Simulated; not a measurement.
Molecular dynamics on a 2×2×1 supercell (16 atoms) of GePbSe2 (ordering on rocksalt), relaxed with r2SCAN. Forces come from r2SCAN: Langevin thermostat and barostat (NPT), 1700 K, steps of 2 fs. Spin polarisation is off, nuclei are classical, and the run is far too short for thermal averages. The structure comes from a prototype and may be hypothetical.

```yaml
crystal:
  lattice:
    - [8.3899613141, 0.0, 0.0]
    - [0.0, 8.3899613141, 0.0]
    - [0.0, 0.0, 5.9453812521]
  atoms:
    - { symbol: Ge, position: [0.0, 0.0, 0.0] }
    - { symbol: Se, position: [0.0, 0.0, 0.5] }
    - { symbol: Pb, position: [0.25, 0.25, 0.5] }
    - { symbol: Se, position: [0.25, 0.25, 0.0] }
    - { symbol: Ge, position: [0.0, 0.5, 0.0] }
    - { symbol: Se, position: [0.0, 0.5, 0.5] }
    - { symbol: Pb, position: [0.25, 0.75, 0.5] }
    - { symbol: Se, position: [0.25, 0.75, 0.0] }
    - { symbol: Ge, position: [0.5, 0.0, 0.0] }
    - { symbol: Se, position: [0.5, 0.0, 0.5] }
    - { symbol: Pb, position: [0.75, 0.25, 0.5] }
    - { symbol: Se, position: [0.75, 0.25, 0.0] }
    - { symbol: Ge, position: [0.5, 0.5, 0.0] }
    - { symbol: Se, position: [0.5, 0.5, 0.5] }
    - { symbol: Pb, position: [0.75, 0.75, 0.5] }
    - { symbol: Se, position: [0.75, 0.75, 0.0] }
kpoints:
  mp_grid: { grid: [2, 2, 2] }
hamiltonian:
  xc: r2scan
scf:
  occupations: { method: fermi_dirac, width: 0.146 }
md:
  ensemble: npt_langevin
  temperature: 1700
  timestep: 2.0
  n_steps: 40
  initial_velocities: maxwell_boltzmann
  seed: 984
```

Run as `dft run input.yaml --threads 4 --pin off --max-ram 3686MiB --backend cpu --events-out ev --progress --plain --runs-dir out`. It ended after 7.6 min on 4 threads of Arm Neoverse N1 (shared host), load about 1.0 per core; peak host memory 2.9 GiB.

```csv
step,t (fs),T (K),free energy F from step 0 (meV/atom),kinetic energy (meV/atom),pressure (GPa),volume (Å³/atom),largest force (eV/Å)
0,0,1594,0.0,206.0,1.39,26.16,0.00
1,2,1619,0.0,209.3,1.40,26.16,0.12
2,4,1633,0.1,211.1,1.41,26.17,0.24
3,6,1616,0.2,208.9,1.40,26.19,0.36
4,8,1667,0.4,215.5,1.44,26.21,0.48
5,10,1665,0.6,215.3,1.45,26.23,0.58
6,12,1660,0.8,214.6,1.48,26.25,0.67
7,14,1704,0.8,220.3,1.53,26.27,0.74
8,16,1732,0.5,223.9,1.59,26.30,0.80
9,18,1825,0.2,235.9,1.68,26.33,0.84
10,20,1828,-0.1,236.3,1.70,26.38,0.93
11,22,1697,-0.5,219.4,1.66,26.43,1.02
12,24,1555,-1.0,201.0,1.62,26.48,1.10
```

The temperature goes from 1594 K to 1555 K in 24 fs. The job's limit cut the run after 12 of 40 steps.

Positions (Å) and forces (eV/Å) at step 12:
```
cell (Å): 8.425 0.000 0.000; 0.000 8.425 0.000; 0.000 0.000 5.970
Ge  -0.047  -0.019   0.121     0.195  -0.069   0.818
Se  -0.070   0.121   2.875     0.378  -0.645  -0.805
Pb   2.185   2.156   3.095    -0.703   0.083  -0.150
Se   2.141   2.172  -0.026    -0.269  -0.254   0.193
Ge   0.154   4.201  -0.013     0.131   0.221   0.480
Se   0.012   4.239   2.884    -0.058   0.214  -0.249
Pb   2.170   6.329   2.877    -0.323  -0.169   0.150
Se   2.114   6.303   0.012    -0.429  -0.008  -0.212
Ge   4.351   0.123   0.162     0.113   0.009   0.518
Se   4.185   0.137   2.744     0.052  -0.655  -0.550
Pb   6.274   2.063   2.996     0.505   0.415   0.123
Se   6.352   2.260   0.049    -0.256  -0.333  -0.252
Ge   4.188   4.128  -0.042     0.311   0.185  -0.021
Se   4.231   4.120   3.024    -0.096   0.734  -0.029
Pb   6.258   6.305   2.973     0.422  -0.017   0.088
Se   6.204   6.065   0.022     0.028   0.289  -0.101
```
